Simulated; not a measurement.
**Energy ranking of LiTbH4 structures**

The calculation used DFT PBE, scalar-relativistic, plane waves, PAW, and for the lanthanide a 4f-in-core norm-conserving potential. Settings: cutoff 690 eV, Γ-centred meshes spaced at most about 0.3 Å⁻¹, and about 0.25 Å⁻¹ or finer for metals (2π included), Gaussian smearing. No spin polarisation.

Formation energies are uncorrected and refer to the elements' standard structures at the same level (H₂ as a molecule).

These are static total energies at zero pressure. The comparison covers the computed candidates alone. The k mesh leaves some 4 meV/atom of noise in the energy of each metallic cell. Kohn–Sham gaps at this level usually fall short of measured ones. With hydrogen, zero-point motion can shift formation energies by some tens of meV/atom.

Invented guesses were relaxed alike, and ends that match in structure were merged. ΔE counts from the first row. Coordination counts H atoms around Li and Tb (those within 1.25 times the shortest such distance or 1.15 times the sum of covalent radii, 1.27 where that leaves under three; a plus sign parts nearer from farther groups; the shortest distance is added where it exceeds 1.18 times the sum of covalent radii). The ends were matched against large subsets of the Crystallography Open Database and the Materials Project, so a missing match doesn't prove that a structure is unreported.

```tsv
#	reached from	type and space group	atoms	Å³/atom	coordination	ΔE (meV/atom)	gap on mesh (eV)	in databases
1	a relaxed cell, shaken at random and relaxed again	P1 (No. 1)	12	10.0	Li 7, Tb 5+4	0	2.51	no match
2	LaAlNi4 type (Cmmm)	Cmmm (No. 65)	6	8.4	Li 4+4, Tb 2+4	159	0.00	no match
3	TiCrB4 type (P6/mmm)	P6/mmm (No. 191)	6	10.0	Li 12 from 2.6 Å, Tb 12	315	0.00	no match
4	random cell	F-43m (No. 216)	6	9.5	Li 4, Tb 12	342	1.17	no match
5	PrDyC4 type (P4/mmm)	P4/mmm (No. 123)	6	9.7	Li 2+8, Tb 2+8	350	0.00	no match
6	TbCu4Au type (F-43m)	F-43m (No. 216)	6	8.8	Li 12 from 2.5 Å, Tb 12	659	0.64	no match
7	ErFeNi4 type (P-6m2)	P-6m2 (No. 187)	6	8.4	Li 6, Tb 15	663	0.00	no match
```

The lowest: Space group P1 (No. 1), triclinic, a = 3.432 Å, b = 3.438 Å, c = 10.214 Å, α = 89.2°, β = 89.9°, γ = 90.0°. Li on its first site has 5 H at 2.01–2.14 Å, 1 H at 2.29 Å, 1 H at 2.45 Å, 1 H at 2.58 Å, 1 H at 2.72 Å, 1 H at 2.99 Å, 6 Tb at 3.31–3.64 Å and 4 Li at 3.43–3.44 Å; Li on its second site is surrounded by 7 H at 1.98–2.32 Å, 2 H at 2.72–2.75 Å, 1 H at 3.00 Å, 6 Tb at 3.32–3.58 Å and 4 Li at 3.43–3.44 Å; Tb on its first site is surrounded by 5 H at 2.09–2.14 Å, 4 H at 2.51 Å, 1 H at 2.96 Å, 6 Li at 3.31–3.58 Å and 4 Tb at 3.43–3.44 Å; Tb on its second site is surrounded by 5 H at 2.09–2.14 Å, 4 H at 2.51 Å, 1 H at 2.98 Å, 6 Li at 3.32–3.64 Å and 4 Tb at 3.43–3.44 Å; around H on its first site lie 1 Tb at 2.14 Å, 2 Li at 2.28–2.32 Å and 4 H at 2.36–2.61 Å; 7 more sites not described. Its energy over the elements is −0.398 eV/atom. It lies below the elements, which doesn't yet make it stable against other compounds or structures. An observed structure of this formula, if there is one, may be missing.

```xyz
12
Lattice="3.4325 0.0000 0.0000 0.0003 3.4384 0.0000 0.0207 0.1342 10.2132" Properties=species:S:1:pos:R:3 pbc="T T T"
Li    1.7952    3.3828    9.8868
Li    1.7097    3.3795    4.7763
Tb    0.0113    1.4393    2.0253
Tb    3.4362    1.5231    7.1398
H     0.0207    1.3401    4.1669
H     3.4014    1.4623    9.2820
H     0.0182    3.1573    0.8376
H     3.4344    3.2375    5.9523
H     1.7275    3.1576    2.6576
H     1.7201    3.2412    7.7715
H     1.7248    1.4505    0.8358
H     1.7217    1.5415    5.9476
```

The second: Space group Cmmm (No. 65), orthorhombic, a = 4.572 Å, b = 5.886 Å, c = 3.725 Å. Li is surrounded by 4 H at 1.86 Å, 4 H at 2.05 Å, 4 Tb at 2.95 Å and 4 Tb at 3.48 Å; Tb has 2 H at 2.09 Å, 4 H at 2.44 Å, 8 H at 2.63 Å, 4 Li at 2.95 Å and 4 Li at 3.48 Å; around H on a site of symmetry m2m lie 1 H at 1.71 Å, 2 Li at 2.05 Å, 1 Tb at 2.09 Å, 4 H at 2.27 Å and 2 Tb at 2.44 Å; H on a site of symmetry 2/m is surrounded by 2 Li at 1.86 Å. Counting H atoms around Li and Tb, the first has Li 7, Tb 5+4 and the second has Li 4+4, Tb 2+4. Shaken at random and relaxed again, row 2 falls into row 1, 159 meV/atom lower, so it is a saddle point or a shallow minimum. Cells without such a test can be saddle points.

```yaml
crystal:
  lattice:
    - [2.28612, -2.94313, 0.00000]
    - [2.28612, 2.94313, 0.00000]
    - [0.00000, 0.00000, 3.72532]
  atoms:
    - { symbol: Li, position: [0.00000, 0.00000, 0.50000] }
    - { symbol: Tb, position: [0.50000, 0.50000, 0.00000] }
    - { symbol: H, position: [0.14517, 0.85483, 0.00000] }
    - { symbol: H, position: [0.85483, 0.14517, 0.00000] }
    - { symbol: H, position: [0.00000, 0.50000, 0.50000] }
    - { symbol: H, position: [0.50000, 0.00000, 0.50000] }
```

Some types were kept out of the candidates beforehand, so the set may lack a known form.

The lanthanide is trivalent by construction, without f bands, f moments or other valences. The reference runs of the other elements, and any phases without the lanthanide, used 420 eV, which shifts energies against them by under 10 meV/atom. The lanthanide's reference is the lowest of its hcp, dhcp and fcc cells.
